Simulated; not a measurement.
Theory: DFT PBE, scalar-relativistic, plane waves, PAW. Settings: cutoff 420 eV, Γ-centred meshes spaced at most about 0.3 Å⁻¹, and about 0.25 Å⁻¹ or finer for metals (2π included), Gaussian smearing. Cells run with spin keep no moment; the others have no spin polarisation.

Each guess is relaxed in cell and atoms at zero pressure, on a coarse mesh first where it starts far from rest and then on a converged one. The steps can't lower the symmetry of the start, but it can rise. Energies are static (0 K, no zero-point motion).

Two unrelaxed guesses for Y2Ta2F:

Guess 1.

```xyz
5
Lattice="4.1349 0.0000 0.0000 -2.0674 3.5809 0.0000 0.0000 0.0000 7.7420" Properties=species:S:1:pos:R:3 pbc="T T T"
Y     0.0000    2.3873    5.5147
Y     0.0000    2.3873    2.2274
Ta    2.0675    1.1936    3.8710
Ta    0.0000    0.0000    0.0000
F     2.0675    1.1936    0.0000
```

Guess 2.

```xyz
5
Lattice="2.5982 -2.6832 0.0000 2.5982 2.6832 0.0000 0.0000 0.0000 12.1639" Properties=species:S:1:pos:R:3 pbc="T T T"
Y     1.2991   -1.3416    0.0000
Y     1.2991    1.3416    0.0000
Ta    2.5982    0.0000    1.5670
Ta    2.5982    0.0000   10.5970
F     2.5982    0.0000    6.0820
```

Question: Which guess leads to the lower structure, and by how much?

Answer: Guess 1 ends lower, by 0.31 eV/atom. Guess 1: P-6m2 at 22.9 Å³/atom → P-6m2 at 23.0 Å³/atom; Guess 2: Cmmm at 33.9 Å³/atom → P4/mmm at 41.1 Å³/atom. Counting Ta or Y atoms around F (for each partner element, those within 1.25 times its shortest distance or 1.15 times the sum of covalent radii, where it is the nearest in units of that sum or under 1.3), the end of guess 1 has F 3 and the end of guess 2 has F 2. End of guess 1. Conventional cell: a = 3.514 Å, c = 10.753 Å. Around Y lie 3 Ta at 3.16 Å, 6 Y at 3.51 Å, 3 F at 3.58 Å and 3 Ta at 3.58 Å; Ta on its first site has 6 Y at 3.16 Å and 6 Ta at 3.51 Å; F is surrounded by 3 Ta at 2.03 Å, 6 F at 3.51 Å and 6 Y at 3.58 Å; 1 more site not described. End of guess 2. Conventional cell: a = 5.470 Å, c = 6.874 Å. Y has 4 Ta at 3.04 Å and 4 Y at 3.87 Å; Ta has 1 F at 2.11 Å, 1 Ta at 2.65 Å and 4 Y at 3.04 Å; around F lie 2 Ta at 2.11 Å.

Ends held by symmetry can be saddle points. Even the lowest of the cells shown lies +0.24 eV/atom against the elements. These runs have no spin–orbit coupling, which can matter for Ta. A magnetic state wasn't ruled out in cells without spin, among them P4/mmm. Some candidate types were left out of the draw beforehand, so a known form may be missing.
